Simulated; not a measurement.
CuO: one input, then a changed one

The structure comes from a relaxation in the same program, started in the CsCl type, and has space group Pm-3m. Whether it is a known phase or the ground state wasn't checked.

First run: DFT, PBE, all-electron LAPW, Dirac equation with spin-orbit coupling.

Command: `dft run input.yaml --threads 1 --pin off --max-ram 2048MiB --backend cpu --events-out ev --progress --plain --runs-dir out` The run took 2.4 min on 1 thread of Arm Neoverse V2, with other jobs on the host, peak memory 0.61 GiB.

```yaml
crystal:
  lattice:
    - [2.6368332336, 0.0, 0.0]
    - [0.0, 2.6368332336, 0.0]
    - [0.0, 0.0, 2.6368332336]
  atoms:
    - { symbol: Cu, position: [0.0, 0.0, 0.0] }
    - { symbol: O, position: [0.5, 0.5, 0.5] }
kpoints:
  mp_grid: { grid: [12, 12, 12] }
  band_path:
    path:
      - [0.0, 0.0, 0.0]
      - [0.0, 0.5, 0.0]
      - [0.5, 0.5, 0.0]
      - [0.0, 0.0, 0.0]
      - [0.5, 0.5, 0.5]
      - [0.0, 0.5, 0.0]
      - [0.5, 0.5, 0.5]
      - [0.5, 0.5, 0.0]
    npoints: 5
scf:
  occupations: { method: fermi_dirac, width: 0.08 }
hamiltonian:
  xc: pbe
  pseudopotentials: { kind: all_electron, lapw: { basis_error: 0.00025 } }
output:
  forces: true
  stress: true
  eigenvalues: true
magnetization:
  noncollinear: true
  spin_orbit: true
```

Result: converged; pressure 0.02 GPa; 9 SCF iterations.

The input is then changed:

```diff
@@ -8,5 +8,5 @@
     - { symbol: O, position: [0.5, 0.5, 0.5] }
 kpoints:
-  mp_grid: { grid: [12, 12, 12] }
+  mp_grid: { grid: [8, 8, 8] }
   band_path:
     path:
@@ -25,4 +25,5 @@
   xc: pbe
   pseudopotentials: { kind: all_electron, lapw: { basis_error: 0.00025 } }
+  hubbard: { sites: [{ species: Cu, l: d, u_eff: 2.0 }], double_counting: fll }
 output:
   forces: true
```

(1) Predict the outcome of the changed run.

## Answers

(1) It converged; pressure 1.22 GPa; 9 SCF iterations.
